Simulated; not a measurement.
# GdBi in the zincblende structure

Level of theory: DFT, HSE06, scalar-relativistic, collinear spin; plane waves to 420 eV with PAW datasets, Γ-centred 4×4×4 mesh, 0.05 eV Gaussian smearing. The datasets are the program's generated set soft_2.

```
Gd Bi
1.0
     0.00000    3.56201    3.56201
     3.56201    0.00000    3.56201
     3.56201    3.56201    0.00000
Gd Bi
1 1
Direct
  0.00000 0.00000 0.00000
  0.25000 0.25000 0.25000
```

This is a trial structure: such lanthanide and actinide compounds mostly take the rock-salt structure.

Magnetic state: ferromagnetic, site spin moments Gd 7.06; Bi -0.06 μB.

The volume is at zero pressure for this level.

Path: Γ–X–U | K–Γ–L–W–X, with Γ = (0.000, 0.000, 0.000), X = (-0.500, -0.500, 0.000), U = (-0.375, -0.375, 0.250), K = (-0.375, 0.000, 0.375), L = (0.000, 0.000, 0.500), W = (-0.500, -0.250, 0.250) in reciprocal vectors of the calculation's cell.

Bands as a text map, energy in eV from the Fermi level (dashes), each leg drawn with the same width, + spin up, o spin down, # both:
```
  1.75 |          ++              
  1.50 |# +o    oo   #     +oo    
  1.25 |    oooo              oooo
  1.00 |   +   +++          +     
  0.75 |    +++              +++++
  0.50 |                          
  0.25 |                          
  0.00 |--------------------------
 -0.25 |                          
 -0.50 |                          
 -0.75 |    oo                  oo
 -1.00 |   #+#####o        o#####+
 -1.25 |  #   +o  +oo  o###+   #  
 -1.50 |o#     +oo ##o#+  +       
 -1.75 |+o      ++o o+o    #  #   
 -2.00 | +        + + +     ##    
 -2.25 |          #o   o    ##    
 -2.50 |  #     ## +   +o o#  #   
 -2.75 |   o  ##        +#+    #o 
 -3.00 |   +##                  +#
 -3.25 |                          
 -3.50 |                          
 -3.75 |                          
 -4.00 |                          
 -4.25 |                          
 -4.50 |                          
 -4.75 |                          
 -5.00 |                          
        Γ   X   UK   Γ   L   W   X
```

(1) By these bands, is it a metal or an insulator, and if it has a gap, where are the band edges on this path?

Answer:

(1) An insulator with a gap of 1.71 eV on the path, the valence band topping at X and the conduction band bottoming at X; the smallest direct gap is 1.71 eV.

Formal charges Gd³⁺, Bi³⁻ leave Gd³⁺ with an open 4f⁷ shell. A part-filled shell gives a gap only if something splits it: here on each such atom exchange fills one spin channel and leaves the other empty, so the half-filled shell acts almost as a closed one, and the gap is 1.71 eV.

Within 0.6 eV of the edges the projected states are 69 % Bi 6p at the top of the valence band and 93 % Gd 5d at the bottom of the conduction band. The valence edge mixes anion p with metal states, so the bond is partly covalent and the gap isn't a plain transfer from Bi to Gd.

For elements this heavy, spin–orbit coupling would shift levels and gaps; it isn't included here. The run wasn't fully tested for a lower electronic state. Site moments are of spin, integrated over atomic spheres. No antiparallel order was tried.

Timing: the HSE06 single point behind this (2 atoms in its input) took 4.9 min (wall time) on 4 threads (processor not recorded). The program was a development build.
